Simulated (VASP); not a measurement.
Here is a VASP 6.6.1 calculation.

Contents of INCAR:

```
PREC     = Accurate       # precision mode
ENCUT    = 520            # plane-wave cutoff, eV
EDIFF    = 1E-6           # SCF threshold, eV
ISMEAR   = 0              # smearing method
SIGMA    = 0.02           # smearing width, eV
LREAL    = False          # projectors in reciprocal space
LASPH    = True           # aspherical terms in the spheres
NELM     = 100            # most SCF steps
ALGO     = Fast           # electronic algorithm
ISIF     = 2              # what is computed and relaxed
LWAVE    = False          # write WAVECAR
LCHARG   = True           # write CHGCAR
LDIPOL   = True         
IDIPOL   = 3            
DIPOL    = 0.5 0.5 0.326
GGA      = PS             # functional
LELF     = True           # ELF
LVHAR    = True         
LVACPOTAV= True         
NBANDS   = 15             # bands
```

Contents of KPOINTS:

```
Automatic mesh
0
Gamma
  12 12 1
```

File POSCAR:

```
SiO2
1.0
    2.6785336944     -0.0000003331      0.0000000000
   -1.3392665587      2.3196783908      0.0000000000
    0.0000000000      0.0000000000     27.6240575200
Si O
1 2
Direct
    0.3333333333      0.6666666667      0.3258029706
    0.6666666667      0.3333333333      0.3588350001
    0.0000000000      0.0000000000      0.2927709411
```

Potentials or basis: VASP PAW PBE potentials, release 64 (Si, O).

Command:

```bash
$ cat potpaw_PBE.64/Si/POTCAR potpaw_PBE.64/O/POTCAR > POTCAR
$ mpirun -np 1 vasp_std > vasp.out
```

**Question.** Predict the largest force.

**Answer.** 0.035 eV/Å.

**Question.** Predict the ionisation potential of the upper face.

**Answer.** 9.04 eV.

**Question.** What does it give for the band gap on the k mesh?

**Answer.** 6.82 eV, indirect (least direct gap 7.44 eV).

Forces in eV/Å, atoms in the order of the input:
```
Si   0.000  0.000  0.000
O    0.000  0.000  0.035
O    0.000  0.000 -0.035
```

Caveat: the PAW data sets were made with another functional, which shifts forces and pressure a little. Expect the measured gap to be larger: semilocal functionals such as PBEsol lack the derivative discontinuity.

The PBEsol single point behind this (3 atoms in its input) needed 1.7 min (wall time) on one MPI rank of Intel Xeon Platinum 8259CL (Skylake/Cascade Lake). The host was shared with other jobs.
